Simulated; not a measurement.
Method: DFT PBE, scalar-relativistic, plane waves, PAW. Cutoff 420 eV, Γ-centred meshes of about 0.25 Å⁻¹ or finer for metals and 0.3 Å⁻¹ for insulators (2π included), Gaussian smearing. Collinear spin where magnetic atoms keep a moment.

These are static total energies at zero pressure.

Two forms of MgVSe3 were relaxed alike.

A. (ferromagnetic moments up to 1.3 μB)

Space group R3c:H (No. 161). a = 6.562 Å, b = 6.562 Å, c = 17.198 Å, α = 90.00°, β = 90.00°, γ = 120.00°
| atom | site | symmetry | x | y | z |
| --- | --- | --- | --- | --- | --- |
| Mg | 6a | 3. | 0.6667 | 0.3333 | 0.1275 |
| V | 6a | 3. | 0.6667 | 0.3333 | 0.3096 |
| Se | 18b | 1 | 0.6692 | 0.7006 | 0.0661 |

B. (ferromagnetic moments up to 1.3 μB)

Space group Cmcm (No. 63). a = 3.520 Å, b = 12.248 Å, c = 9.435 Å, α = 90.00°, β = 90.00°, γ = 90.00°
| atom | site | symmetry | x | y | z |
| --- | --- | --- | --- | --- | --- |
| Mg | 4c | m2m | 0.5000 | 0.2485 | 0.7500 |
| V | 4a | 2/m.. | 0.0000 | 0.0000 | 0.0000 |
| Se | 4c | m2m | 0.5000 | 0.4163 | 0.2500 |
| Se | 8f | m.. | 0.0000 | 0.3637 | 0.5653 |

Question: Which would you expect to be lower, and how large is the difference?

Answer: A is lower, by 53 meV/atom. A has Mg and V ordered on corundum sites, space group R3c (No. 161), 21.4 Å³/atom and no gap on its mesh; B has space group Cmcm (No. 63), 20.3 Å³/atom and no gap. Counting Se atoms around Mg and V (those within 1.25 times the shortest such distance or 1.15 times the sum of covalent radii, 1.27 where that leaves under three; a plus sign parts nearer from farther groups), A has Mg 6, V 6 and B has Mg 6+2, V 6. The lower one is the more open, so pressure narrows the difference. Both come from trial cells of a structure search.

No Hubbard U is applied to the 3d shell of V. The magnetic state reached may not be the lowest. Cells relaxed within their symmetry can be saddle points. Some candidate types were left out of the draw beforehand, so a known form may be missing.

Timing: of two of the runs behind this (PBE cell relaxation; inputs of 10 atoms), the shorter took 19 min of wall time and the longer 23 min, on one thread of Intel Xeon Platinum 8488C (Sapphire Rapids). Launch command: `dft run input.yaml --threads 1 --pin off --max-ram 2560MiB --backend cpu --events-out ev --progress --plain --runs-dir out`. The hosts were shared with other jobs. The program was a development build.
